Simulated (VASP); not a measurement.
# A VASP 6.6.1 single-point calculation on SnS$_{2}$

INCAR

```
ISMEAR = -1
ENCUT = 520
LCHARG = .FALSE.
NELM = 120
LWAVE = .FALSE.
ISIF = 2
PREC = Accurate
SIGMA = 0.02
LREAL = .FALSE.
NBANDS = 20
GGA = PE
NSW = 0
EDIFF = 0.001
IBRION = -1
LASPH = .TRUE.
```

KPOINTS

```
KPOINTS created by Atomic Simulation Environment
0
Gamma
8 8 8
0 0 0
```

POSCAR

```
Sn S
 1.0000000000000000
     1.8307252304451918    1.0569697046097715    6.0176040151792112
    -1.8307252304451918    1.0569697046097715    6.0176040151792112
     0.0000000000000000   -2.1139394092195429    6.0176040151792112
 Sn  S
   1   2
Cartesian
 -0.0000000000000000 -0.0000000000000000  0.0000000000000000
 -0.0000000000000000  0.0000000000000000  4.5554451568981520
  0.0000000000000001  0.0000000000000001 13.4973668886394815
```

The recommended PBE PAW datasets give the neutral cell 26 valence electrons.

Command

```
mpirun -np 1 vasp_std
```

Problem. Predict the outcome of this run.

Solution. It converged. Results: gap between bands v and c on the k mesh 1.12 eV; least direct gap on the k mesh 1.30 eV; pressure 2.6 GPa; largest force 0.22 eV/Å. Band v is the last that the valence electrons fill when counted band by band, and c is the next.

OSZICAR

```
N       E                     dE             d eps       ncg     rms          rms(c)
DAV:   1     0.212332601387E+03    0.21233E+03   -0.12289E+04  2676   0.154E+03
DAV:   2     0.117767898520E+02   -0.20056E+03   -0.19223E+03  2744   0.405E+02
DAV:   3    -0.127736223760E+02   -0.24550E+02   -0.23863E+02  3228   0.119E+02
DAV:   4    -0.136588833549E+02   -0.88526E+00   -0.88348E+00  3256   0.237E+01
DAV:   5    -0.136830936237E+02   -0.24210E-01   -0.24207E-01  3740   0.394E+00    0.868E+00
DAV:   6    -0.131930846279E+02    0.49001E+00   -0.98109E-01  3992   0.107E+01    0.624E+00
DAV:   7    -0.131663248444E+02    0.26760E-01   -0.29792E-01  3320   0.344E+00    0.207E+00
DAV:   8    -0.131653118335E+02    0.10130E-02   -0.28872E-02  3560   0.167E+00    0.641E-01
DAV:   9    -0.131657049350E+02   -0.39310E-03   -0.27930E-03  3004   0.405E-01
   1 F= -.13165705E+02 E0= -.13165705E+02  d E =-.669690E-11
```

On sound settings PBE gives a gap of 1.13 eV on its mesh and a pressure of 2.9 GPa for the intended cell.

Run time: the VASP run behind this (3 atoms in its input) took 2.2 min of wall time on one MPI rank of Intel Xeon Platinum 8488C. The host was shared with other jobs, which can slow a run.
